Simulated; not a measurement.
# Equation of state of tantalum, bcc

Computed with DFT, r2SCAN, plane waves (500 eV) with PAW, scalar-relativistic. The PAW files were generated under PBE, with cores re-solved for the functional.

The cell is scaled uniformly from the relaxed one, with fractional coordinates and shape fixed. Energies are extrapolated to zero smearing, pressures are those at the given smearing. Magnetic state: spin not included.

```json
{"V (Å³/atom)": "15.909", "E − E₀ (meV/atom)": "194.7", "P (GPa)": "32.21"}
{"V (Å³/atom)": "16.632", "E − E₀ (meV/atom)": "80.4", "P (GPa)": "19.38"}
{"V (Å³/atom)": "17.355", "E − E₀ (meV/atom)": "18.4", "P (GPa)": "8.77"}
{"V (Å³/atom)": "18.078", "E − E₀ (meV/atom)": "0.0", "P (GPa)": "-0.08"}
{"V (Å³/atom)": "18.802", "E − E₀ (meV/atom)": "18.1", "P (GPa)": "-7.46"}
{"V (Å³/atom)": "19.525", "E − E₀ (meV/atom)": "66.8", "P (GPa)": "-13.59"}
{"V (Å³/atom)": "20.248", "E − E₀ (meV/atom)": "140.8", "P (GPa)": "-18.66"}
```

Fit a third-order Birch-Murnaghan equation.

V₀ = 18.06 Å³/atom, B₀ = 202 GPa, B₀′ = 3.5.

Timing: 7 timed runs behind this (r2SCAN equation of state) needed 9.5 to 14 s of wall time each (median 12 s), on one thread (processor not recorded). The program was a development build.
